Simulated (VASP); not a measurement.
YN:

```
Y N
1.0
     4.23313    0.00000    0.00000
    -2.11656    3.66600    0.00000
     0.00000    0.00000    5.29113
Y N
2 2
Direct
  0.33333 0.66667 0.25000
  0.66667 0.33333 0.75000
  0.66667 0.33333 0.25000
  0.33333 0.66667 0.75000
```

The cell was built by a generator and needn't be a form met in nature.

* Program: VASP 6.6.1
* Task: relaxation of cell and atoms
* Functional: PBE
* Potentials or basis: VASP PAW PBE potentials, release 64 (Y_sv, N)
* Cutoff: 600 eV
* k mesh: 6 × 6 × 4
* Occupations: fermi-dirac, width 0.02 eV
* Spin: no spin polarisation

At the start: pressure -15.8 GPa; volume 20.53 Å³/atom.

**Question.** Where does the relaxation end?

**Answer.** Over 9 steps the energy falls by 192.7 meV/atom and the volume is 17.23 Å³/atom (-16.1 %); space group P6_3/mmc (No. 194, to 0.05 Å).

Step by step:
| step | energy change (eV) | largest force (eV/Å) | pressure (GPa) | volume (Å³) |
| --- | --- | --- | --- | --- |
| 1 | 0.0000 | 0.0000 | -15.80 | 82.11 |
| 2 | -0.2238 | 0.0000 | 22.77 | 60.32 |
| 3 | -0.7647 | 0.0000 | -0.34 | 69.08 |
| 4 | -0.7649 | 0.0000 | 0.18 | 68.83 |
| 5 | -0.7707 | 0.0000 | 0.25 | 68.82 |
| 6 | -0.7707 | 0.0000 | 0.21 | 68.82 |
| 7 | -0.7708 | 0.0000 | -0.15 | 69.03 |
| 8 | -0.7708 | 0.0000 | 0.00 | 68.93 |
| 9 | -0.7708 | 0.0000 | 0.00 | 68.93 |

Final structure:
```
Y N
1.0
     4.02435    0.00000    0.00000
    -2.01218    3.48519    0.00000
     0.00000    0.00000    4.91474
Y N
2 2
Direct
  0.33333 0.66667 0.25000
  0.66667 0.33333 0.75000
  0.66667 0.33333 0.25000
  0.33333 0.66667 0.75000
```

Caveat: the volume moved by over 15 % at a fixed basis, so the end points are rough.

Time and hardware: the PBE cell relaxation behind this (4 atoms in its input) took 2.7 min of wall time on one MPI rank of Intel Xeon 6975P-C (Granite Rapids). Command: `mpirun -np 1 vasp_std > vasp.out`. The host was shared with other jobs.
